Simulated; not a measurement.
Polymorphs of LuAl3N4

Theory: DFT PBE, scalar-relativistic, plane waves, PAW. Settings: cutoff 420 eV, Γ-centred meshes spaced at most about 0.3 Å⁻¹ (2π included), Gaussian smearing. No spin polarisation.

The zero of energy is the elements' standard structures at the same level (N₂ as a molecule); no fitted shifts are applied.

Temperature and zero-point effects are left out. Larger cells and other orderings weren't all tried, so the list isn't exhaustive. Kohn–Sham gaps at this level usually fall short of measured ones.

Invented guesses were relaxed alike, and ends that match in structure were merged. ΔE counts from the first row. Coordination counts N atoms around Al and Lu (those within 1.25 times the shortest such distance or 1.15 times the sum of covalent radii; a plus sign parts nearer from farther groups).

| # | reached from | type and space group | atoms | Å³/atom | coordination | ΔE (meV/atom) | gap on mesh (eV) |
| --- | --- | --- | --- | --- | --- | --- | --- |
| 1 | a cell proposed by chemical analogy | Pmn2_1 (No. 31) | 16 | 12.0 | Lu 4+1, Al 4 | 0 | 3.21 |
| 2 | a cell proposed by chemical analogy | P6_3mc (No. 186) | 16 | 12.1 | Lu 4+1, Al 4 | 28 | 3.07 |
| 3 | a cell proposed by chemical analogy | P3m1 (No. 156) | 8 | 11.7 | Lu 3+3, Al 4 | 51 | 2.87 |
| 4 | a cell proposed by chemical analogy | I-42m (No. 121) | 8 | 12.1 | Lu 4, Al 4 | 73 | 2.66 |
| 5 | In4As3P type (Pmm2) | Pmm2 (No. 25) | 8 | 12.0 | Lu 4, Al 4 | 75 | 2.22 |
| 6 | Zn3CdO4 type (P3m1) | P3m1 (No. 156) | 8 | 12.1 | Lu 3+1, Al 4 | 79 | 2.72 |

The lowest: Space group Pmn2_1 (No. 31), orthorhombic, a = 6.583 Å, b = 5.674 Å, c = 5.144 Å. Lu has 4 N at 2.17–2.28 Å, 1 N at 2.86 Å and 12 Al at 3.15–3.31 Å; Al on a site of symmetry m has 4 N at 1.88–1.97 Å, 6 Al at 3.15–3.18 Å, 4 Lu at 3.18–3.31 Å and 1 N at 3.24 Å; around Al on a site of symmetry 1 lie 4 N at 1.89–1.99 Å, 8 Al at 3.15–3.41 Å, 4 Lu at 3.15–3.29 Å and 1 N at 3.25 Å; N on a site of symmetry m is surrounded by 3 Al at 1.91–1.92 Å and 1 Lu at 2.19 Å; around N on a site of symmetry 1 lie 3 Al at 1.88–1.90 Å and 1 Lu at 2.17 Å; 1 more site not described. Its energy over the elements is −1.352 eV/atom. A negative formation energy is needed for stability but isn't enough: competing phases decide. An observed structure of this formula, if there is one, may be missing.

```cif
data_structure
_symmetry_space_group_name_H-M 'Pmn2_1'
_symmetry_Int_Tables_number 31
_cell_length_a 6.5830
_cell_length_b 5.6739
_cell_length_c 5.1436
_cell_angle_alpha 90.000
_cell_angle_beta 90.000
_cell_angle_gamma 90.000
_cell_volume 192.12
loop_
_atom_site_label
_atom_site_type_symbol
_atom_site_symmetry_multiplicity
_atom_site_Wyckoff_symbol
_atom_site_fract_x
_atom_site_fract_y
_atom_site_fract_z
_atom_site_occupancy
Lu1 Lu 2 a 0.00000 0.83765 0.98042 1
Al1 Al 2 a 0.00000 0.18606 0.49593 1
Al2 Al 4 b 0.25015 0.65968 0.49549 1
N1 N 2 a 0.00000 0.20992 0.86593 1
N2 N 4 b 0.27340 0.65063 0.86366 1
N3 N 2 a 0.00000 0.84516 0.42442 1
```

The second: Space group P6_3mc (No. 186), hexagonal, a = 6.585 Å, c = 5.145 Å. Lu is surrounded by 4 N at 2.15–2.27 Å, 1 N at 2.88 Å and 12 Al at 3.19–3.30 Å; Al has 4 N at 1.90–2.02 Å, 6 Al at 3.15 Å, 4 Lu at 3.19–3.30 Å and 1 N at 3.25 Å; N on a site of symmetry m has 3 Al at 1.90 Å and 1 Lu at 2.15 Å; around N on a site of symmetry 3m lie 3 Al at 2.02 Å and 1 Lu at 2.27 Å. Counting N atoms around Al and Lu, the first and the second both have Lu 4+1, Al 4. Cells relaxed within their symmetry can be saddle points. Some structure types and database cells were kept out of the candidates from the start, so a known form may be missing.
